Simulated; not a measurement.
4 guesses for HfVS3 and where they end

The calculation used DFT PBE, scalar-relativistic, plane waves, PAW. All cells share a 420 eV cutoff and Γ-centred k meshes spaced at most about 0.3 Å⁻¹ (about 0.25 or finer for metals, 2π included). Collinear spin in cells that started with moments and kept them past the coarse steps, no spin elsewhere.

Each guess was relaxed in cell and atoms at zero pressure, within the symmetry of its start. These are static total energies at zero pressure. Coordination counts S atoms around Hf and V (those within 1.25 times the shortest such distance or 1.15 times the sum of covalent radii; the shortest distance is added where it is long for a bond).

```json
{"guess": "1", "made from": "KHgF3 type", "start group": "Cmmm", "V start (Å³/atom)": "18.3", "end group": "Cmmm", "V end (Å³/atom)": "18.5", "coordination at the end": "Hf 12, V 6", "gap on mesh (eV)": "0", "largest moment (μB)": "1.0", "E over the lowest end (meV/atom)": "538"}
{"guess": "2", "made from": "GdBRh3 type", "start group": "Pm-3m", "V start (Å³/atom)": "20.1", "end group": "?", "V end (Å³/atom)": "?", "coordination at the end": "?", "gap on mesh (eV)": "?", "largest moment (μB)": "?", "E over the lowest end (meV/atom)": "?"}
{"guess": "3", "made from": "Rb3AuO type", "start group": "Pm-3m", "V start (Å³/atom)": "22.1", "end group": "Pm-3m (cubic perovskite)", "V end (Å³/atom)": "23.6", "coordination at the end": "Hf 6, V 12 from 3.5 Å", "gap on mesh (eV)": "0", "largest moment (μB)": "3.2", "E over the lowest end (meV/atom)": "483"}
{"guess": "4", "made from": "random cell", "start group": "P4/mmm", "V start (Å³/atom)": "24.7", "end group": "P4/mmm", "V end (Å³/atom)": "18.8", "coordination at the end": "Hf 6, V 8", "gap on mesh (eV)": "0", "largest moment (μB)": "2.3", "E over the lowest end (meV/atom)": "0"}
```

Guess 2 as it starts:

```yaml
crystal:
  lattice:
    - [4.65033, 0.00000, 0.00000]
    - [0.00000, 4.65033, 0.00000]
    - [0.00000, 0.00000, 4.65033]
  atoms:
    - { symbol: Hf, position: [0.00000, 0.00000, 0.00000] }
    - { symbol: V, position: [0.50000, 0.50000, 0.50000] }
    - { symbol: S, position: [0.00000, 0.50000, 0.50000] }
    - { symbol: S, position: [0.50000, 0.00000, 0.50000] }
    - { symbol: S, position: [0.50000, 0.50000, 0.00000] }
```

Problem. Fill in the missing row: what does this guess relax into, and where does it rank?

Solution. It ends in the cubic perovskite type, space group Pm-3m (No. 221), with a = 4.530 Å, 18.6 Å³/atom and no gap, with moments up to 1.1 μB. It lies 0.54 eV/atom over the lowest end, within the noise of guess 1 and so the highest of the set. Counting S atoms around Hf and V, this end has Hf 12, V 6 and the lowest (guess 4) has Hf 6, V 8.

```xyz
5
Lattice="4.5296 0.0000 0.0000 0.0000 4.5296 0.0000 0.0000 0.0000 4.5296" Properties=species:S:1:pos:R:3 pbc="T T T"
Hf    0.0000    0.0000    0.0000
V     2.2648    2.2648    2.2648
S     0.0000    2.2648    2.2648
S     2.2648    0.0000    2.2648
S     2.2648    2.2648    0.0000
```

Energies over the elements count from the elements' standard structures at the same level, with no fitted energy shifts.

Problem. Is the lowest end bound against the elements?

Solution. Yes: its formation energy is −0.78 eV/atom. It lies below the elements, which doesn't yet make it stable against other compounds or structures.

For metals, differences of a few meV/atom aren't resolved. These runs have no spin–orbit coupling, which can matter for Hf. No Hubbard U is applied to the 3d shell of V. The reference form of S is held partly by dispersion forces, which this level lacks. Another magnetic order may lie lower. Cells relaxed within their symmetry can be saddle points. A lower structure may well exist outside this small set. Some candidate types were left out of the draw beforehand, so a known form may be missing.

Run times: 4 of the runs behind this (PBE cell relaxation; inputs of 5 atoms) took 49 s to 7.7 min of wall time each, on one thread of Intel Xeon Platinum 8488C (Sapphire Rapids). Launch command: `dft run input.yaml --threads 1 --pin off --max-ram 2560MiB --backend cpu --events-out ev --progress --plain --runs-dir out`. The hosts were shared with other jobs. The program was a development build.
